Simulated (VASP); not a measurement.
Runs of VASP 6.6.1 on DyTe. It takes space group Pm-3m (No. 221, cubic). The conventional cell has a = 3.693 Å, b = 3.693 Å, c = 3.693 Å, α = 90.00°, β = 90.00°, γ = 90.00°. Dy (site symmetry m-3m) has 8 Te at 3.20 Å as nearest neighbours. Around Te (site symmetry m-3m) lie 8 Dy at 3.20 Å. The cell comes from a database or a generator and needn't be the stable form of this composition.

```tsv
level	spin	U	gap on the mesh (eV)	pressure (GPa)	moment (μB)
PBEsol+U	collinear, ferromagnetic start	Dy f U = 7 eV	none	8.0	4.32
PBE+U	off	Dy f U = 4 eV	none	8.6	-
PBEsol+U	collinear, random start	Dy f U = 7 eV	none	(b)	4.32
PBEsol+U	collinear, ferromagnetic start	Dy f U = 8 eV	none	8.7	(a)
PBE+U	collinear, random start	Dy f U = 4 eV	none	9.9	4.32
PBEsol+U	off	Dy f U = 7 eV	none	8.0	-
PBE+U	collinear, ferromagnetic start	Dy f U = 4 eV	none	9.9	4.32
PBEsol+U	collinear, zero start	Dy f U = 8 eV	none	6.7	0.18
```

Alike in all rows: task single point; potentials or basis VASP PAW PBE potentials, release 64 (Dy, Te); cell as given; k mesh 5 × 5 × 5; cutoff (eV) 520; smearing gaussian 0.05 eV.

Question: Estimate the missing entries.

Answer: (a) 4.27; (b) 7.9.

Caveats: the magnetic or orbital state may not be the lowest (some runs); spin-orbit coupling is left out, which moves the levels of the heavy elements (some runs); the PAW data sets were made with another functional, which shifts forces and pressure a little (some runs); U without spin polarisation on a metal has little footing (some runs).

A k mesh can miss the band edges, and the runs leave out spin-orbit coupling on Dy, Te.

A gap of «none» marks a metal or a gap under the smearing width.

Not every run made on this cell is shown here.

Wall time of the runs with 2 atoms in the input: PBE+U single point (3 runs), 17 to 60 s each; PBEsol+U single point (5 runs), 43 s to 2 min each. They ran on one MPI rank of Intel Xeon 6975P-C (Granite Rapids) or Intel Xeon Platinum 8259CL (Skylake/Cascade Lake). Launch command: `mpirun -np 1 vasp_std > vasp.out`. This isn't a like-for-like benchmark. The hosts were shared, so the times are rough.
